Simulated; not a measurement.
# Al₃Cu₂: start and end of a relaxation

Recipe of this trial structure of Al₃Cu₂: random cell by space group and Wyckoff sites (P6/mmm, No. 191). The dimensions are guesses.

POSCAR.start

```
Al Cu
1.0
     3.83549    0.00000    0.00000
    -1.91774    3.32163    0.00000
     0.00000    0.00000    6.73637
Al Cu
3 2
Direct
  0.33333 0.66667 0.00000
  0.66667 0.33333 0.00000
  0.00000 0.00000 0.00000
  0.33333 0.66667 0.50000
  0.66667 0.33333 0.50000
```

Theory: DFT PBE, scalar-relativistic, plane waves, PAW. Cutoff 420 eV, Gaussian smearing, Γ-centred meshes. Cell and atoms relax first on a coarse mesh and then on a finer one. In between, the cell is made exact in the group found at 0.06 Å. In metals the finer mesh still leaves noise of several meV/atom or more. The steps can't lower the symmetry of their start. No spin polarisation.

POSCAR.end

```
Al Cu
1.0
     4.65634    0.00000    0.00000
    -2.32817    4.03251    0.00000
     0.00000    0.00000    4.86427
Al Cu
3 2
Direct
  0.33333 0.66667 0.00000
  0.66667 0.33333 0.00000
  0.00000 0.00000 0.00000
  0.33333 0.66667 0.50000
  0.66667 0.33333 0.50000
```

The symmetry stays P6/mmm (No. 191). The volume per atom grows by 6.4 %, from 17.2 to 18.3 Å³. The shortest distance goes from 2.21 Å (Al–Al and Cu–Cu) to 2.43 Å (Al–Cu). The ratio c/a of the conventional cell changes by a factor of 0.59. The energy falls by about 1.4 eV/atom (the start's value is from the coarse mesh).

| Property | Result |
| --- | --- |
| Volume per atom | 18.27 Å³ |
| Density | 3.78 g/cm³ |
| Energy over the elements | +0.44 eV/atom |
| Gap on the 12×12×8 mesh of the 5-atom cell | 0 eV (a metal) |

Formation energies are uncorrected and refer to the elements' standard structures at the same level. A positive value: parting into the elements would lower its energy.

The last run used Gaussian smearing of 0.10 eV. A structure relaxed within its symmetry needn't be a true minimum. In all, the 3 runs took 110 s on 1 thread of Arm Neoverse V2, with other jobs on the host. Another cell of Al3Cu2 relaxed alike, in P-3m1, lies 0.60 eV/atom lower, so this cell isn't the stable form at this level.
